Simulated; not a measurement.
Input file:

```yaml
crystal:
  lattice:
    - [4.0588101437, 0.0, 0.0]
    - [-2.0294050719, 3.5150326936, 0.0]
    - [0.0, 0.0, 6.6395854507]
  atoms:
    - { symbol: Bi, position: [0.0, 0.0, 0.0] }
    - { symbol: Pt, position: [0.6666666667, 0.3333333333, 0.25] }
    - { symbol: Bi, position: [0.3333333333, 0.6666666667, 0.5] }
    - { symbol: Pt, position: [0.6666666667, 0.3333333333, 0.75] }
basis:
  ecutwfc: 420
kpoints:
  mp_grid: { grid: [12, 12, 6] }
hamiltonian:
  xc: pbe
scf:
  occupations: { method: gaussian, width: 0.1 }
output:
  forces: true
  stress: true
  eigenvalues: true
  populations: true
relax:
  adjacent_minimum: "off"
  f_tol: 0.01
  max_steps: 45
  cell: { stress_tol: 0.05 }
```

Run as
```bash
dft run input.yaml --threads 1 --pin off --max-ram 2560MiB --backend cpu --events-out ev --progress --plain --runs-dir out
```

Method: DFT PBE, scalar-relativistic, plane waves, PAW.

Abridged output (iterations and final results):

```
SCF iter   1: F=—  HF=-49839.653053 eV  |F-HF|=—  |Δ(HF+E_count)|=         —  Δρ=2.33e-3  dr2=3.56e-3  ethr=1.77e-3  ⟨swp⟩=6.4  Hψ=11904  notcnv=0  defer=7
SCF iter   2: F=—  HF=-49839.654575 eV  |F-HF|=—  |Δ(HF+E_count)|=   1.52e-3  Δρ=1.30e-3  dr2=1.28e-3  ethr=5.40e-6  ⟨swp⟩=3.0  Hψ=6434  notcnv=0  defer=10
SCF iter   3: F=—  HF=-49839.654809 eV  |F-HF|=—  |Δ(HF+E_count)|=   2.34e-4  Δρ=2.58e-4  dr2=8.30e-5  ethr=1.94e-6  ⟨swp⟩=2.0  Hψ=4031  notcnv=0  defer=10
SCF iter   4: F=—  HF=-49839.654808 eV  |F-HF|=—  |Δ(HF+E_count)|=   2.02e-7  Δρ=8.01e-5  dr2=8.52e-6  ethr=1.26e-7  ⟨swp⟩=2.0  Hψ=4011  notcnv=0  defer=10
SCF iter   5: F=—  HF=-49839.654811 eV  |F-HF|=—  |Δ(HF+E_count)|=   2.21e-6  Δρ=3.16e-5  dr2=1.33e-6  ethr=1.29e-8  ⟨swp⟩=2.1  Hψ=4144  notcnv=0  defer=10
SCF iter   6: F=—  HF=-49839.654811 eV  |F-HF|=—  |Δ(HF+E_count)|=   5.91e-7  Δρ=1.18e-5  dr2=1.60e-7  ethr=2.01e-9  ⟨swp⟩=2.0  Hψ=4106  notcnv=0  defer=10
SCF iter   7: F=-49839.654811 eV  HF=-49839.654811 eV  |F-HF|=5.60e-10  |Δ(HF+E_count)|=   5.05e-8  Δρ=3.31e-6  dr2=1.65e-8  ethr=1.52e-10  ⟨swp⟩=8.5  Hψ=12043  notcnv=0
SCF 1 converged in 7 iterations: F = -49839.654811 eV  dr2 = 1.65e-8
relax step   1: F+E_penalty+E_count = -49839.65481117 eV  Δ(F+E_penalty+E_count) = +0.000e0 eV  max|allowed force component| = 9.324e-18 eV/Å  Δτ_max = 0.0000 Å  P = +0.658 GPa  Ω = 94.726 Å³  (7 SCF iters, dr2 threshold 1.00e-7 eV, accepted)
Crystal: 4 atoms, lattice volume = 96.153 Å³
Basis set: ecut = 420 eV, 1851 PW (Γ), exchange–correlation on 60×60×90 points (8 copies of the dense FFT grid, shifted against one another)
Initial density: handed on by an earlier stage of this run
Initial wavefunctions: those handed on with the density
SCF iter   1: F=—  HF=-49839.877545 eV  |F-HF|=—  |Δ(HF+E_count)|=         —  Δρ=5.75e-3  dr2=1.02e-2  ethr=1.65e-5  ⟨swp⟩=1.5  Hψ=16888  notcnv=0
SCF iter   2: F=—  HF=-49839.877235 eV  |F-HF|=—  |Δ(HF+E_count)|=   3.09e-4  Δρ=1.30e-3  dr2=1.22e-3  ethr=1.55e-5  ⟨swp⟩=2.0  Hψ=5318  notcnv=0
SCF iter   3: F=—  HF=-49839.876913 eV  |F-HF|=—  |Δ(HF+E_count)|=   3.23e-4  Δρ=4.53e-4  dr2=2.03e-4  ethr=1.84e-6  ⟨swp⟩=2.0  Hψ=5498  notcnv=0
SCF iter   4: F=—  HF=-49839.876858 eV  |F-HF|=—  |Δ(HF+E_count)|=   5.47e-5  Δρ=1.10e-4  dr2=7.37e-6  ethr=3.07e-7  ⟨swp⟩=2.0  Hψ=3851  notcnv=0
SCF iter   5: F=-49839.876856 eV  HF=-49839.876856 eV  |F-HF|=1.50e-8  |Δ(HF+E_count)|=   1.96e-6  Δρ=1.85e-5  dr2=2.76e-7  ethr=6.06e-10  ⟨swp⟩=3.7  Hψ=14082  notcnv=0
SCF 2 converged in 5 iterations: F = -49839.876856 eV  dr2 = 2.76e-7
relax step   2: F+E_penalty+E_count = -49839.87685608 eV  Δ(F+E_penalty+E_count) = -2.220e-1 eV  max|allowed force component| = 9.252e-18 eV/Å  Δτ_max = 0.0000 Å  P = -1.261 GPa  Ω = 96.153 Å³  energy of the carried Pulay correction = -4.005e-4 eV  (5 SCF iters, dr2 threshold 4.00e-7 eV, accepted)
Crystal: 4 atoms, lattice volume = 93.732 Å³
Basis set: ecut = 420 eV, 1863 PW (Γ), exchange–correlation on 60×60×90 points (8 copies of the dense FFT grid, shifted against one another)
SCF iter   1: F=—  HF=-49840.040504 eV  |F-HF|=—  |Δ(HF+E_count)|=         —  Δρ=6.70e-3  dr2=2.45e-2  ethr=3.86e-5  ⟨swp⟩=2.0  Hψ=16648  notcnv=0
SCF iter   2: F=—  HF=-49840.037371 eV  |F-HF|=—  |Δ(HF+E_count)|=   3.13e-3  Δρ=2.23e-3  dr2=3.90e-3  ethr=3.71e-5  ⟨swp⟩=2.1  Hψ=5356  notcnv=0
SCF iter   3: F=—  HF=-49840.036510 eV  |F-HF|=—  |Δ(HF+E_count)|=   8.61e-4  Δρ=4.39e-4  dr2=1.64e-4  ethr=5.91e-6  ⟨swp⟩=2.0  Hψ=5385  notcnv=0
SCF iter   4: F=—  HF=-49840.036478 eV  |F-HF|=—  |Δ(HF+E_count)|=   3.28e-5  Δρ=7.24e-5  dr2=3.36e-6  ethr=2.48e-7  ⟨swp⟩=2.6  Hψ=4951  notcnv=0
SCF iter   5: F=-49840.036478 eV  HF=-49840.036478 eV  |F-HF|=7.86e-8  |Δ(HF+E_count)|=   1.55e-7  Δρ=1.41e-5  dr2=1.29e-7  ethr=6.06e-10  ⟨swp⟩=7.0  Hψ=14129  notcnv=0
SCF 3 converged in 5 iterations: F = -49840.036478 eV  dr2 = 1.29e-7
relax step   3: F+E_penalty+E_count = -49840.03647758 eV  Δ(F+E_penalty+E_count) = -1.596e-1 eV  max|allowed force component| = 1.937e-17 eV/Å  Δτ_max = 0.0000 Å  P = +1.002 GPa  Ω = 93.732 Å³  energy of the carried Pulay correction = +4.105e-4 eV  (5 SCF iters, dr2 threshold 4.00e-7 eV, accepted)
Crystal: 4 atoms, lattice volume = 93.766 Å³
Basis set: ecut = 420 eV, 1825 PW (Γ), exchange–correlation on 60×60×90 points (8 copies of the dense FFT grid, shifted against one another)
SCF iter   1: F=—  HF=-49840.190501 eV  |F-HF|=—  |Δ(HF+E_count)|=         —  Δρ=9.12e-3  dr2=2.49e-2  ethr=3.97e-5  ⟨swp⟩=1.6  Hψ=16752  notcnv=0
SCF iter   2: F=—  HF=-49840.186426 eV  |F-HF|=—  |Δ(HF+E_count)|=   4.07e-3  Δρ=2.21e-3  dr2=2.75e-3  ethr=3.78e-5  ⟨swp⟩=2.0  Hψ=5330  notcnv=0
SCF iter   3: F=—  HF=-49840.185733 eV  |F-HF|=—  |Δ(HF+E_count)|=   6.93e-4  Δρ=4.55e-4  dr2=1.42e-4  ethr=4.17e-6  ⟨swp⟩=2.0  Hψ=5500  notcnv=0
SCF iter   4: F=—  HF=-49840.185741 eV  |F-HF|=—  |Δ(HF+E_count)|=   7.21e-6  Δρ=7.96e-5  dr2=4.26e-6  ethr=2.14e-7  ⟨swp⟩=2.9  Hψ=5579  notcnv=0
SCF iter   5: F=—  HF=-49840.185742 eV  |F-HF|=—  |Δ(HF+E_count)|=   1.51e-6  Δρ=2.78e-5  dr2=6.07e-7  ethr=6.06e-10  ⟨swp⟩=7.1  Hψ=14197  notcnv=0
SCF iter   6: F=-49840.185742 eV  HF=-49840.185742 eV  |F-HF|=5.73e-9  |Δ(HF+E_count)|=   7.62e-8  Δρ=3.37e-6  dr2=9.23e-9  ethr=6.06e-10  ⟨swp⟩=5.9  Hψ=11862  notcnv=0
SCF 4 converged in 6 iterations: F = -49840.185742 eV  dr2 = 9.23e-9
relax step   4: F+E_penalty+E_count = -49840.18574206 eV  Δ(F+E_penalty+E_count) = -1.493e-1 eV  max|allowed force component| = 1.850e-17 eV/Å  Δτ_max = 0.0000 Å  P = +0.805 GPa  Ω = 93.766 Å³  energy of the carried Pulay correction = +4.479e-4 eV  (6 SCF iters, dr2 threshold 4.00e-7 eV, accepted)
Crystal: 4 atoms, lattice volume = 94.403 Å³
Basis set: ecut = 420 eV, 1873 PW (Γ), exchange–correlation on 60×60×90 points (8 copies of the dense FFT grid, shifted against one another)
SCF iter   1: F=—  HF=-49840.198163 eV  |F-HF|=—  |Δ(HF+E_count)|=         —  Δρ=3.52e-3  dr2=3.85e-3  ethr=6.03e-6  ⟨swp⟩=2.7  Hψ=17090  notcnv=0
SCF iter   2: F=—  HF=-49840.197581 eV  |F-HF|=—  |Δ(HF+E_count)|=   5.82e-4  Δρ=3.46e-4  dr2=9.46e-5  ethr=5.83e-6  ⟨swp⟩=2.2  Hψ=4272  notcnv=0
SCF iter   3: F=—  HF=-49840.197655 eV  |F-HF|=—  |Δ(HF+E_count)|=   7.43e-5  Δρ=1.22e-4  dr2=1.35e-5  ethr=1.43e-7  ⟨swp⟩=2.0  Hψ=4682  notcnv=0
SCF iter   4: F=—  HF=-49840.197653 eV  |F-HF|=—  |Δ(HF+E_count)|=   1.82e-6  Δρ=4.98e-5  dr2=2.39e-6  ethr=2.05e-8  ⟨swp⟩=2.0  Hψ=5413  notcnv=0
SCF iter   5: F=-49840.197653 eV  HF=-49840.197653 eV  |F-HF|=6.49e-8  |Δ(HF+E_count)|=   1.64e-7  Δρ=1.19e-5  dr2=1.42e-7  ethr=6.06e-10  ⟨swp⟩=3.5  Hψ=12561  notcnv=0
SCF 5 converged in 5 iterations: F = -49840.197653 eV  dr2 = 1.42e-7
relax step   5: F+E_penalty+E_count = -49840.19765314 eV  Δ(F+E_penalty+E_count) = -1.191e-2 eV  max|allowed force component| = 9.252e-18 eV/Å  Δτ_max = 0.0000 Å  P = +0.320 GPa  Ω = 94.403 Å³  energy of the carried Pulay correction = +2.700e-4 eV  (5 SCF iters, dr2 threshold 4.00e-7 eV, accepted)
Crystal: 4 atoms, lattice volume = 104.159 Å³
Basis set: ecut = 420 eV, 2029 PW (Γ), exchange–correlation on 60×60×90 points (8 copies of the dense FFT grid, shifted against one another)
SCF iter   1: F=—  HF=-49839.934173 eV  |F-HF|=—  |Δ(HF+E_count)|=         —  Δρ=8.78e-3  dr2=1.14e-1  ethr=1.75e-4  ⟨swp⟩=1.2  Hψ=16800  notcnv=0
SCF iter   2: F=—  HF=-49839.917231 eV  |F-HF|=—  |Δ(HF+E_count)|=   1.69e-2  Δρ=2.85e-3  dr2=7.11e-3  ethr=1.73e-4  ⟨swp⟩=2.0  Hψ=4253  notcnv=0
SCF iter   3: F=—  HF=-49839.916265 eV  |F-HF|=—  |Δ(HF+E_count)|=   9.65e-4  Δρ=1.07e-3  dr2=1.35e-3  ethr=1.08e-5  ⟨swp⟩=2.0  Hψ=5546  notcnv=0
SCF iter   4: F=—  HF=-49839.916009 eV  |F-HF|=—  |Δ(HF+E_count)|=   2.56e-4  Δρ=2.56e-4  dr2=9.29e-5  ethr=2.04e-6  ⟨swp⟩=2.0  Hψ=3748  notcnv=0
SCF iter   5: F=—  HF=-49839.916010 eV  |F-HF|=—  |Δ(HF+E_count)|=   7.22e-7  Δρ=5.60e-5  dr2=2.56e-6  ethr=1.41e-7  ⟨swp⟩=2.1  Hψ=4036  notcnv=0
SCF iter   6: F=-49839.916010 eV  HF=-49839.916010 eV  |F-HF|=2.23e-8  |Δ(HF+E_count)|=   1.95e-7  Δρ=7.39e-6  dr2=7.13e-8  ethr=6.06e-10  ⟨swp⟩=7.0  Hψ=14275  notcnv=0
SCF 6 converged in 6 iterations: F = -49839.916010 eV  dr2 = 7.13e-8
relax step   6: F+E_penalty+E_count = -49839.91600963 eV  Δ(F+E_penalty+E_count) = +2.816e-1 eV  max|allowed force component| = 7.806e-18 eV/Å  Δτ_max = 0.0000 Å  P = -8.422 GPa  Ω = 104.159 Å³  energy of the carried Pulay correction = -2.716e-3 eV  (6 SCF iters, dr2 threshold 4.00e-7 eV, rejected (line search))
Crystal: 4 atoms, lattice volume = 94.551 Å³
Basis set: ecut = 420 eV, 1849 PW (Γ), exchange–correlation on 60×60×90 points (8 copies of the dense FFT grid, shifted against one another)
SCF iter   1: F=—  HF=-49840.218119 eV  |F-HF|=—  |Δ(HF+E_count)|=         —  Δρ=7.73e-3  dr2=8.25e-2  ethr=1.23e-4  ⟨swp⟩=1.4  Hψ=13955  notcnv=0
SCF iter   2: F=—  HF=-49840.205674 eV  |F-HF|=—  |Δ(HF+E_count)|=   1.24e-2  Δρ=3.11e-3  dr2=8.46e-3  ethr=1.23e-4  ⟨swp⟩=2.0  Hψ=4325  notcnv=0
SCF iter   3: F=—  HF=-49840.204088 eV  |F-HF|=—  |Δ(HF+E_count)|=   1.59e-3  Δρ=8.43e-4  dr2=7.04e-4  ethr=1.28e-5  ⟨swp⟩=2.0  Hψ=5391  notcnv=0
SCF iter   4: F=—  HF=-49840.203938 eV  |F-HF|=—  |Δ(HF+E_count)|=   1.50e-4  Δρ=1.26e-4  dr2=2.02e-5  ethr=1.07e-6  ⟨swp⟩=2.1  Hψ=4062  notcnv=0
SCF iter   5: F=—  HF=-49840.203931 eV  |F-HF|=—  |Δ(HF+E_count)|=   7.07e-6  Δρ=3.99e-5  dr2=1.17e-6  ethr=3.06e-8  ⟨swp⟩=2.0  Hψ=4964  notcnv=0
SCF iter   6: F=—  HF=-49840.203932 eV  |F-HF|=—  |Δ(HF+E_count)|=   1.23e-6  Δρ=6.47e-6  dr2=4.54e-8  ethr=1.77e-9  ⟨swp⟩=2.0  Hψ=4840  notcnv=0
SCF iter   7: F=—  HF=-49840.203932 eV  |F-HF|=—  |Δ(HF+E_count)|=   3.08e-8  Δρ=1.75e-6  dr2=2.08e-9  ethr=6.88e-11  ⟨swp⟩=2.6  Hψ=5161  notcnv=0
SCF iter   8: F=-49840.203932 eV  HF=-49840.203932 eV  |F-HF|=2.18e-11  |Δ(HF+E_count)|=  5.75e-10  Δρ=2.64e-7  dr2=3.40e-11  ethr=1.00e-12  ⟨swp⟩=4.1  Hψ=14787  notcnv=0
SCF 7 converged in 8 iterations: F = -49840.203932 eV  dr2 = 3.40e-11
relax step   7: F+E_penalty+E_count = -49840.20393243 eV  Δ(F+E_penalty+E_count) = -6.279e-3 eV  max|allowed force component| = 1.619e-17 eV/Å  Δτ_max = 0.0000 Å  P = +0.017 GPa  Ω = 94.551 Å³  energy of the carried Pulay correction = +2.140e-4 eV  (8 SCF iters, accepted)
Crystal: 4 atoms, lattice volume = 94.560 Å³
SCF iter   1: F=—  HF=-49840.203941 eV  |F-HF|=—  |Δ(HF+E_count)|=         —  Δρ=7.94e-5  dr2=1.81e-6  ethr=1.15e-8  ⟨swp⟩=3.0  Hψ=14829  notcnv=0
SCF iter   2: F=—  HF=-49840.203956 eV  |F-HF|=—  |Δ(HF+E_count)|=   1.50e-5  Δρ=1.18e-5  dr2=1.21e-7  ethr=2.75e-9  ⟨swp⟩=2.0  Hψ=4053  notcnv=0
SCF iter   3: F=—  HF=-49840.203956 eV  |F-HF|=—  |Δ(HF+E_count)|=   1.70e-9  Δρ=5.47e-6  dr2=2.50e-8  ethr=3.48e-11  ⟨swp⟩=6.4  Hψ=13500  notcnv=0
SCF iter   4: F=-49840.203956 eV  HF=-49840.203956 eV  |F-HF|=8.95e-10  |Δ(HF+E_count)|=   6.75e-9  Δρ=1.31e-6  dr2=1.49e-9  ethr=3.48e-11  ⟨swp⟩=4.0  Hψ=9352  notcnv=0
SCF 8 converged in 4 iterations: F = -49840.203956 eV  dr2 = 1.49e-9
relax step   8: F+E_penalty+E_count = -49840.20395584 eV  Δ(F+E_penalty+E_count) = -2.341e-5 eV  max|allowed force component| = 4.337e-18 eV/Å  Δτ_max = 0.0000 Å  P = -0.001 GPa  Ω = 94.560 Å³  energy of the carried Pulay correction = +2.106e-4 eV  (4 SCF iters, dr2 threshold 2.29e-8 eV, accepted)
Basis set: ecut = 420 eV, 1849 PW (Γ), exchange–correlation on 60×60×80 points (8 copies of the dense FFT grid, shifted against one another)
Initial wavefunctions: pseudopotential atomic-orbital guess (no wavefunctions were taken with the density)
SCF iter   1: F=—  HF=-49840.200650 eV  |F-HF|=—  |Δ(HF+E_count)|=         —  Δρ=1.01e-3  dr2=3.35e-5  ethr=7.55e-8  ⟨swp⟩=4.0  Hψ=20499  notcnv=0
SCF iter   2: F=—  HF=-49840.207477 eV  |F-HF|=—  |Δ(HF+E_count)|=   6.83e-3  Δρ=6.68e-5  dr2=4.82e-6  ethr=5.08e-8  ⟨swp⟩=3.0  Hψ=5805  notcnv=0
SCF iter   3: F=—  HF=-49840.207462 eV  |F-HF|=—  |Δ(HF+E_count)|=   1.59e-5  Δρ=2.70e-5  dr2=5.63e-7  ethr=7.30e-9  ⟨swp⟩=2.0  Hψ=5371  notcnv=0
SCF iter   4: F=—  HF=-49840.207462 eV  |F-HF|=—  |Δ(HF+E_count)|=   3.41e-7  Δρ=4.44e-6  dr2=3.17e-8  ethr=8.52e-10  ⟨swp⟩=2.0  Hψ=5370  notcnv=0
SCF iter   5: F=—  HF=-49840.207462 eV  |F-HF|=—  |Δ(HF+E_count)|=   3.01e-8  Δρ=1.48e-6  dr2=2.76e-9  ethr=4.80e-11  ⟨swp⟩=2.0  Hψ=4228  notcnv=0
SCF iter   6: F=—  HF=-49840.207462 eV  |F-HF|=—  |Δ(HF+E_count)|=   1.89e-9  Δρ=3.42e-7  dr2=1.26e-10  ethr=4.18e-12  ⟨swp⟩=2.0  Hψ=4915  notcnv=0
SCF iter   7: F=-49840.207462 eV  HF=-49840.207462 eV  |F-HF|=1.46e-11  |Δ(HF+E_count)|=  1.46e-11  Δρ=4.65e-8  dr2=1.48e-12  ethr=1.00e-12  ⟨swp⟩=5.1  Hψ=11405  notcnv=0
SCF 9 converged in 7 iterations: F = -49840.207462 eV  dr2 = 1.48e-12
Crystal: 4 atoms, lattice volume = 94.642 Å³
SCF iter   1: F=—  HF=-49840.207525 eV  |F-HF|=—  |Δ(HF+E_count)|=         —  Δρ=1.30e-4  dr2=1.31e-5  ethr=3.53e-8  ⟨swp⟩=3.0  Hψ=14828  notcnv=0
SCF iter   2: F=—  HF=-49840.207526 eV  |F-HF|=—  |Δ(HF+E_count)|=   3.22e-7  Δρ=2.25e-5  dr2=3.74e-7  ethr=1.98e-8  ⟨swp⟩=2.0  Hψ=3720  notcnv=0
SCF iter   3: F=—  HF=-49840.207526 eV  |F-HF|=—  |Δ(HF+E_count)|=   4.99e-8  Δρ=1.22e-5  dr2=1.29e-7  ethr=8.01e-11  ⟨swp⟩=6.9  Hψ=14173  notcnv=0
SCF iter   4: F=-49840.207526 eV  HF=-49840.207526 eV  |F-HF|=3.20e-10  |Δ(HF+E_count)|=   2.78e-8  Δρ=1.34e-6  dr2=2.07e-9  ethr=8.01e-11  ⟨swp⟩=4.9  Hψ=9949  notcnv=0
SCF 10 converged in 4 iterations: F = -49840.207526 eV  dr2 = 2.07e-9
relax step  10: F+E_penalty+E_count = -49840.20752567 eV  Δ(F+E_penalty+E_count) = -6.373e-5 eV  max|allowed force component| = 2.978e-17 eV/Å  Δτ_max = 0.0000 Å  P = +0.010 GPa  Ω = 94.642 Å³  energy of the carried Pulay correction = -2.328e-5 eV  (4 SCF iters, dr2 threshold 5.29e-8 eV, accepted)
SCF iter   1: F=—  HF=-49840.207522 eV  |F-HF|=—  |Δ(HF+E_count)|=         —  Δρ=2.90e-6  dr2=3.39e-9  ethr=2.47e-8  ⟨swp⟩=4.1  Hψ=21466  notcnv=0
SCF iter   2: F=—  HF=-49840.207547 eV  |F-HF|=—  |Δ(HF+E_count)|=   2.47e-5  Δρ=1.13e-6  dr2=9.89e-10  ethr=5.14e-12  ⟨swp⟩=3.1  Hψ=7546  notcnv=0
SCF iter   3: F=—  HF=-49840.207547 eV  |F-HF|=—  |Δ(HF+E_count)|=  2.18e-10  Δρ=2.86e-7  dr2=6.25e-11  ethr=1.50e-12  ⟨swp⟩=2.0  Hψ=5311  notcnv=0
SCF iter   4: F=-49840.207547 eV  HF=-49840.207547 eV  |F-HF|=2.18e-11  |Δ(HF+E_count)|=    0.00e0  Δρ=6.40e-8  dr2=3.44e-12  ethr=1.00e-12  ⟨swp⟩=6.3  Hψ=11736  notcnv=0
SCF 11 converged in 4 iterations: F = -49840.207547 eV  dr2 = 3.44e-12
SCF converged after 4 iterations
Free energy (F): -49840.207547 eV
Harris-Foulkes:  -49840.207547 eV  (|F-HF|=2.18e-11)
Internal energy: -49840.195208 eV  (E = F + TS)
E sigma→0 (E₀):  -49840.201378 eV
Entropy (-TS):   -0.012339 eV (-3.085 meV/atom)
Fermi energy:    14.902054 eV
--- Per-component energies (eV) ---
  E_band       = -620.932215
  E_kinetic    = 1882.922060
  E_local      = -7074.931111  (includes V_loc(G=0)·N_el)
  E_nonlocal   = 1523.295319
  E_hartree    = 2548.350044
  E_xc         = -826.102782
  E_vxc        = -894.233148  (∫ρ·V_xc dr)
  E_paw        = -40237.800748  (= ΣΔE_a)
  E_vpaw       = -1154.684966  (= ΣTr[D̂ρ^β])
  E_aug_tail   = -0.000491  (compensation charges beyond the density's cutoff)
  E_ewald      = -7655.927499
  E_smearing   = -0.012339  (= −TS)
--- Forces (eV/Å), atoms counted from 1 ---
  atom   1  Bi     0.00000000     0.00000000     0.00000000
  atom   2  Pt     0.00000000     0.00000000     0.00000000
  atom   3  Bi     0.00000000     0.00000000     0.00000000
  atom   4  Pt     0.00000000     0.00000000     0.00000000
--- Stress (GPa, compression-positive) ---
        0.011311       0.000000       0.000000
        0.000000       0.011311       0.000000
        0.000000       0.000000       0.005484
  P = ⅓ Tr σ = 0.0094 GPa (0.094 kbar)
--- Band table (eV; the first three rows and the last of 76) ---
  k-point 0: bands = ["-83.2020", "-83.1912", "-37.6368", "-37.4291", "-37.4291", "-37.4060", "-37.4060", "-37.3940", "-8.0358", "-8.0358", "-8.0032", "-7.9988", "-7.9988", "-7.9914", "-7.9914", "-7.9828", "-7.9619", "-7.9619", "2.0525", "4.8562", "9.1722", "9.8487", "9.9564", "9.9564", "11.2907", "11.2907", "12.2126", "12.2126", "13.4072", "13.4072", "15.1933", "15.1933", "15.9653", "16.3422", "17.2234", "17.6785", "18.1451", "18.1451", "20.5934", "20.5934"]
  k-point 1: bands = ["-83.2013", "-83.1920", "-37.6208", "-37.4275", "-37.4275", "-37.4105", "-37.4076", "-37.4076", "-8.0336", "-8.0336", "-8.0016", "-8.0015", "-8.0015", "-7.9892", "-7.9892", "-7.9840", "-7.9637", "-7.9637", "2.1763", "4.5235", "9.6240", "10.0679", "10.0686", "10.0686", "11.3829", "11.3829", "12.0100", "12.0100", "13.0780", "13.0780", "15.1107", "15.5014", "15.6376", "15.6376", "17.9355", "18.0597", "18.0597", "18.2273", "20.6279", "20.6279"]
  k-point 2: bands = ["-83.1993", "-83.1939", "-37.5768", "-37.4554", "-37.4233", "-37.4233", "-37.4118", "-37.4118", "-8.0273", "-8.0273", "-8.0088", "-8.0088", "-7.9975", "-7.9873", "-7.9834", "-7.9834", "-7.9687", "-7.9687", "2.5386", "3.8231", "10.3947", "10.3947", "10.6137", "10.6686", "11.4953", "11.4953", "11.6474", "11.6474", "12.5424", "12.5424", "13.8267", "14.1771", "16.4561", "16.4561", "17.7707", "17.7707", "18.8637", "18.9903", "20.4784", "20.7562"]
  k-point 75: bands = ["-83.1966", "-83.1966", "-37.5162", "-37.5162", "-37.4182", "-37.4182", "-37.4179", "-37.4179", "-8.0160", "-8.0160", "-8.0039", "-8.0039", "-7.9885", "-7.9885", "-7.9869", "-7.9869", "-7.9690", "-7.9690", "3.9371", "3.9371", "9.9997", "9.9997", "10.0114", "10.0114", "11.3080", "11.3080", "11.9131", "11.9131", "12.1545", "12.1545", "12.9456", "12.9456", "13.5333", "13.5333", "19.2478", "19.2478", "20.3544", "20.3544", "20.8585", "20.8585"]
--- Relaxed structure (9 steps of the walk, 8 accepted, 2 SCFs on fresh bases) ---
  F+E_penalty+E_count = -49840.20754715 eV   max|allowed force component| = 2.168e-17 eV/Å   (the final SCF, on the basis selected at the relaxed cell)
  cell:  # Å, volume = 94.6424 Å³
    - [4.43163777, 0.0, 0.0]
    - [-2.21581888, 3.83791088, 0.0]
    - [0.0, 0.0, 5.56450843]
  atoms:
    - { symbol: Bi, position: [0.0, 0.0, 0.0] }
    - { symbol: Pt, position: [0.66666666, 0.33333333, 0.24999999] }
    - { symbol: Bi, position: [0.33333333, 0.66666666, 0.49999999] }
    - { symbol: Pt, position: [0.66666666, 0.33333333, 0.75] }
--- Löwdin populations: 4 sites ---
  site symbol q [e]
     0     Bi     14.9232
     1     Pt     17.9244
     2     Bi     14.9232
     3     Pt     17.9244
  spilling = 0.004618 (of n_electrons = 66.000000)
```

The relaxation met its thresholds.

It took 3.3 min on 1 thread of Intel(R) Xeon(R) Platinum 8375C CPU @ 2.90GHz (Ice Lake), on a shared host, peak memory 0.55 GiB.

Spin–orbit coupling is left out, which can shift energies with elements as heavy as these.